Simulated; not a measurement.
A plane-wave DFT run (scalar-relativistic PAW potentials unless the input names others): input and command.

```yaml
crystal:
  lattice:
    - [-2.4542343464, 2.4542343464, 5.2284853212]
    - [2.4542343464, -2.4542343464, 5.2284853212]
    - [2.4542343464, 2.4542343464, -5.2284853212]
  atoms:
    - { symbol: Ca, position: [0.4768764965, 0.9768764965, 0.5] }
    - { symbol: Ca, position: [0.0231235035, 0.5231235035, 0.5] }
    - { symbol: Ca, position: [0.2731235035, 0.2731235035, 0.0] }
    - { symbol: Ca, position: [0.7268764965, 0.7268764965, 0.0] }
    - { symbol: "N", position: [0.5, 0.5, 0.0] }
    - { symbol: "N", position: [0.25, 0.75, 0.5] }
    - { symbol: F, position: [0.0, 0.0, 0.0] }
    - { symbol: F, position: [0.75, 0.25, 0.5] }
basis:
  ecutwfc: 420
kpoints:
  mp_grid: { grid: [8, 8, 8], kspacing: 0.3 }
hamiltonian:
  xc: pbe
scf:
  occupations: { method: gaussian, width: 0.02 }
  max_iter: 100
output:
  forces: true
  eigenvalues: true
  stress: true
```

```bash
dft run input.yaml --threads 1 --pin off --max-ram 2560MiB --backend cpu --events-out ev --progress --plain --runs-dir out
```

Task: Will this input run?

Result: The program refuses it, because of a mesh typed together with a spacing (kpoints.mp_grid.kspacing: not typed → 0.3). Without that key it is accepted.

Abridged log:
```
Error: invalid value for `kpoints.mp_grid.kspacing`: mutually exclusive with `grid` — set one or the other
```